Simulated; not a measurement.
## Relaxing an invented SnGeP₆ structure

These are results of an electronic-structure code, DFT PBE, scalar-relativistic, plane waves, PAW, not measurements. Cutoff 420 eV, Gaussian smearing, Γ-centred meshes. Cell and atoms relax first on a coarse mesh, the cell is then made exact in the group found at 0.06 to 0.08 Å, and last on a converged mesh; the steps can't lower the symmetry of their start. No spin polarisation.

This trial cell of SnGeP₆ was written down by chemical analogy (R3m, No. 160). Its size is a guess.

```yaml
crystal:
  lattice:
    - [3.62500, 2.09289, 3.48333]
    - [-3.62500, 2.09289, 3.48333]
    - [0.00000, -4.18579, 3.48333]
  atoms:
    - { symbol: Sn, position: [0.74100, 0.74100, 0.74100] }
    - { symbol: Ge, position: [0.22600, 0.22600, 0.22600] }
    - { symbol: P, position: [0.29500, 0.29500, 0.77400] }
    - { symbol: P, position: [0.22600, 0.70500, 0.70500] }
    - { symbol: P, position: [0.29500, 0.77400, 0.29500] }
    - { symbol: P, position: [0.77400, 0.29500, 0.29500] }
    - { symbol: P, position: [0.70500, 0.70500, 0.22600] }
    - { symbol: P, position: [0.70500, 0.22600, 0.70500] }
```

Energies over the elements count from the elements' standard structures at the same level, with no fitted energy shifts. The references include grey tin and black phosphorus.

**Question.** Describe the relaxed structure.

**Answer.** The symmetry stays R3m (No. 160). The volume per atom grows by 1.2 %, from 19.8 to 20.1 Å³. The shortest distance goes from 2.22 Å (P–P) to 2.24 Å (P–P). Conventional cell: a = 7.289 Å, c = 10.459 Å. Around Sn lie 3 P at 2.64 Å and 3 P at 2.90 Å; Ge has 3 P at 2.57 Å and 3 P at 2.96 Å; P on its first site is surrounded by 2 P at 2.24 Å, 1 Ge at 2.57 Å and 1 Ge at 2.96 Å; P on its second site has 2 P at 2.24 Å, 1 Sn at 2.64 Å and 1 Sn at 2.90 Å.

```xyz
8
Lattice="3.6447 2.1043 3.4864 -3.6447 2.1043 3.4864 0.0000 -4.2086 3.4864" Properties=species:S:1:pos:R:3 pbc="T T T"
Sn    0.0000    0.0000    7.8847
Ge    0.0000    0.0000    2.4773
P     0.0000   -2.0006    4.6550
P    -1.6706   -0.9645    5.7214
P    -1.7325    1.0003    4.6550
P     1.7325    1.0003    4.6550
P     0.0000    1.9291    5.7214
P     1.6706   -0.9645    5.7214
```

**Question.** Give its energy and gap.

**Answer.** The energy over the elements is −0.01 eV/atom and the gap on the 6×6×6 mesh of the 8-atom cell is 0 eV (a metal).

The formation energy is too near zero to say whether this cell lies below the elements.

The last run used Gaussian smearing of 0.10 eV. For metals, differences of a few meV/atom aren't resolved. The reference form of P is held partly by dispersion forces, which this level lacks. A later test with randomly moved atoms came back to the same energy, though modes that don't fit the test's cell weren't probed.

Timing: of two of the runs behind this (PBE cell relaxation; inputs of 8 atoms), the shorter needed 33 s of wall time and the longer 2.7 min, on one thread of Intel Xeon Platinum 8259CL (Skylake/Cascade Lake). Launch command: `dft run input.yaml --threads 1 --pin off --max-ram 2560MiB --backend cpu --events-out ev --progress --plain --runs-dir out`. The hosts were shared, and the program was a development build.
